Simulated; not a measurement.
Polymorphs of In3SbO4

These are results of DFT PBE, scalar-relativistic, plane waves, PAW, not measurements. All cells share a 420 eV cutoff and Γ-centred k meshes spaced at most about 0.3 Å⁻¹ (about 0.25 or finer for metals, 2π included). No spin polarisation.

The zero of energy is the elements' standard structures at the same level (O₂ as a molecule); no fitted shifts are applied.

All energies are static (0 K, no zero-point motion). The comparison covers the computed candidates alone. The k mesh leaves some 4 meV/atom of noise in the energy of each metallic cell. Weakly bound directions are ill-defined at this level, which has no dispersion term (Pmm2 at 17.9 Å³/atom, P4/mmm at 16.9 Å³/atom), and this can change margins and order among such cells. These runs have no spin–orbit coupling, which can matter for Sb. Kohn–Sham gaps at this level usually fall short of measured ones. The missing spin–orbit coupling can work the other way here.

Invented guesses were relaxed alike, and ends that match in structure were merged. ΔE counts from the first row. Coordination counts O atoms around In and Sb (those within 1.25 times the shortest such distance or 1.15 times the sum of covalent radii; a plus sign parts nearer from farther groups; the shortest distance is added where it is long for a bond; a slash parts the counts of unlike sites). The ends were matched against large subsets of the Crystallography Open Database and the Materials Project, so a missing match doesn't prove that a structure is unreported.

```tsv
#	reached from	type and space group	atoms	Å³/atom	coordination	ΔE (meV/atom)	gap on mesh (eV)	in databases
1	a relaxed cell, shaken at random and relaxed again	P1 (No. 1)	8	19.3	In 3/4, Sb 1	0	0.34	no match
2	random cell	R3m (No. 160)	8	19.2	In 3+1, Sb 1	42	0.00	no match
3	Mn4BiSb3 type (Pmm2)	Pmm2 (No. 25)	8	17.9	In 2/2+4/6, Sb 2	106	0.00	no match
4	In3SnAu4 type (Pmm2)	Pmm2 (No. 25)	8	15.6	In 1+4/5, Sb 1+4	145	0.00	no match
5	Al3SiPd4 type (R3)	R3 (No. 146)	8	17.5	In 3, Sb 3	151	0.00	no match
6	a cell proposed by chemical analogy	P4/mmm (No. 123)	8	16.9	In 4/8, Sb 8 from 3.7 Å	195	0.00	no match
7	CaCd3O4 type (P4/mmm)	P4/mmm (No. 123)	8	15.8	In 2+4/4+2 from 2.5 Å, Sb 4	227	0.00	no match
```

The lowest: Space group P1 (No. 1), triclinic, a = 5.253 Å, b = 5.622 Å, c = 5.726 Å, α = 105.4°, β = 94.1°, γ = 106.4°. In on its first site has 4 O at 2.04–2.10 Å; In on its second site has 4 O at 2.17–2.30 Å and 1 Sb at 3.03 Å; In on its third site is surrounded by 3 O at 2.13–2.14 Å and 1 Sb at 2.89 Å; Sb is surrounded by 1 O at 2.01 Å, 2 In at 2.89–3.03 Å and 1 O at 3.03 Å; O on its first site has 3 In at 2.04–2.17 Å; 3 more sites not described. Its energy over the elements is −1.071 eV/atom. Whether it is stable depends on the other phases of the system, which aren't compared here. An observed structure of this formula, if there is one, may be missing.

Space group P1 (No. 1). a = 5.253 Å, b = 5.622 Å, c = 5.726 Å, α = 105.41°, β = 94.14°, γ = 106.42°
| atom | site | symmetry | x | y | z |
| --- | --- | --- | --- | --- | --- |
| In | 1a | 1 | 0.2096 | 0.8740 | 0.2089 |
| In | 1a | 1 | 0.3116 | 0.2663 | 0.8668 |
| In | 1a | 1 | 0.8647 | 0.3317 | 0.3677 |
| Sb | 1a | 1 | 0.6450 | 0.6921 | 0.6812 |
| O | 1a | 1 | 0.1499 | 0.4875 | 0.1561 |
| O | 1a | 1 | 0.0801 | 0.1058 | 0.4926 |
| O | 1a | 1 | 0.5300 | 0.0996 | 0.0883 |
| O | 1a | 1 | 0.9844 | 0.9185 | 0.9137 |

The second: Space group R3m (No. 160), trigonal, a = 8.525 Å, c = 7.319 Å. In is surrounded by 3 O at 2.07–2.09 Å and 1 O at 2.49 Å; Sb has 1 O at 2.01 Å; around O on a site of symmetry m lie 3 In at 2.07–2.09 Å; O on a site of symmetry 3m has 1 Sb at 2.01 Å and 3 In at 2.49 Å. Counting O atoms around In and Sb, the first has In 3/4, Sb 1 and the second has In 3+1, Sb 1. Cells relaxed within their symmetry can be saddle points. Some types were kept out of the candidates beforehand, so the set may lack a known form.
